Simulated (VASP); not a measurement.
Set up this calculation in VASP 6.6.1, as the native input.

- Task: single point
- Functional: r2SCAN
- Potentials or basis: VASP PAW PBE potentials, release 64 (Mg, Se)
- Cutoff: 520 eV
- k mesh: 8 × 8 × 8
- Occupations: gaussian, width 0.02 eV
- Spin: no spin polarisation
- Dipole correction: no
- Further INCAR settings: ALGO = Normal; EDIFF = 1e-07; NBANDS = 11

MgSe:

```
CELL_PARAMETERS angstrom
0.00000 2.97347 2.97347
2.97347 0.00000 2.97347
2.97347 2.97347 0.00000
ATOMIC_POSITIONS crystal
Mg 0.00000 0.00000 0.00000
Se 0.25000 0.25000 0.25000
```

The cell comes from a database or a generator and needn't be the stable form of this composition.

These files were run (other wordings do the same):

POSCAR

```
MgSe
1.0
    0.0000000000      2.9734717766      2.9734717766
    2.9734717766      0.0000000000      2.9734717766
    2.9734717766      2.9734717766      0.0000000000
Mg Se
1 1
Direct
    0.0000000000      0.0000000000      0.0000000000
    0.2500000000      0.2500000000      0.2500000000
```

INCAR.step1

```
PREC = Accurate
ENCUT = 520
ISMEAR = 0
SIGMA = 0.02
LREAL = False
LASPH = True
NELM = 100
NBANDS = 11
GGA = PE
ALGO = Normal
EDIFF = 1E-4
LWAVE = True
LCHARG = False
```

INCAR.step2

```
PREC = Accurate
ENCUT = 520
EDIFF = 1E-7
ISMEAR = 0
SIGMA = 0.02
LREAL = False
LASPH = True
NELM = 100
ALGO = Normal
ISIF = 2
LWAVE = False
LCHARG = False
METAGGA = R2SCAN
LMIXTAU = True
NBANDS = 11
ISTART = 1
```

KPOINTS

```
regular mesh
0
Gamma
  8 8 8
```

Potentials or basis: VASP PAW PBE potentials, release 64 (Mg, Se).

Command:

```sh
$ cat potpaw_PBE.64/Mg/POTCAR potpaw_PBE.64/Se/POTCAR > POTCAR
$ cp INCAR.step1 INCAR
$ mpirun -np 1 vasp_std > vasp.out
$ cp INCAR.step2 INCAR
$ mpirun -np 1 vasp_std > vasp.out
```

It gave:

| Property | Result |
| --- | --- |
| Pressure | -0.2 GPa |
| Band gap on the k mesh | 3.32 eV, direct |

Caveat: the PAW data sets were made with another functional, which shifts forces and pressure a little.

Wall time 54 s on 1 thread of Intel(R) Xeon(R) Platinum 8488C (Sapphire Rapids), with other jobs on the host, peak memory 0.18 GiB.
